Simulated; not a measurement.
**Structure optimisation: molybdenum, hcp**

Method: DFT, PBEsol, plane waves (420 eV) with PAW, scalar-relativistic. (PAW data from PBE, frozen cores regenerated.)

k-point mesh 13×13×7, Fermi-Dirac smearing 0.1 eV, no spin polarisation. Cell and atoms relax.

Starting structure:

```cif
data_structure
_symmetry_space_group_name_H-M 'P 1'
_symmetry_Int_Tables_number 1
_cell_length_a 2.8039
_cell_length_b 2.8039
_cell_length_c 4.5788
_cell_angle_alpha 90.000
_cell_angle_beta 90.000
_cell_angle_gamma 120.000
_cell_volume 31.18
loop_
_atom_site_label
_atom_site_type_symbol
_atom_site_fract_x
_atom_site_fract_y
_atom_site_fract_z
_atom_site_occupancy
Mo1 Mo 0.33333 0.66667 0.25000 1
Mo2 Mo 0.66667 0.33333 0.75000 1
```

The pressure at the start is -1.0 GPa. By how much does the volume change?

From 15.59 to 15.61 Å³ per atom, 0.2 %. The final cell has a = 2.734 Å, c = 4.823 Å (c/a = 1.764).

How much energy does the relaxation gain?

21.7 meV per atom.

Path of the relaxation (the plane waves are chosen anew near the end, which can shift the energy a little):

```
step  E − E(final) (meV/atom)  V (Å³/atom)  P (GPa)  max force (eV/Å)
   0                    21.69       15.588    -1.04             0.000
   1                    13.45       15.391     2.68             0.000
   2                     1.33       15.746    -1.87             0.000
   3                     0.39       15.669    -0.73             0.000
   4                     0.03       15.612    -0.03             0.000
   5                     0.02       15.612     0.00             0.000
   6                     0.00       15.612     0.01             0.000
```

Timing: the PBEsol relaxation behind this (2 atoms in its input) needed 8.2 s on 2 threads of Arm Neoverse V2. The command was `dft run input.yaml --threads 2 --pin off --max-ram 5120MiB --backend cpu --events-out ev --progress --plain --runs-dir out`. The host was shared with other jobs. The program was a development build.
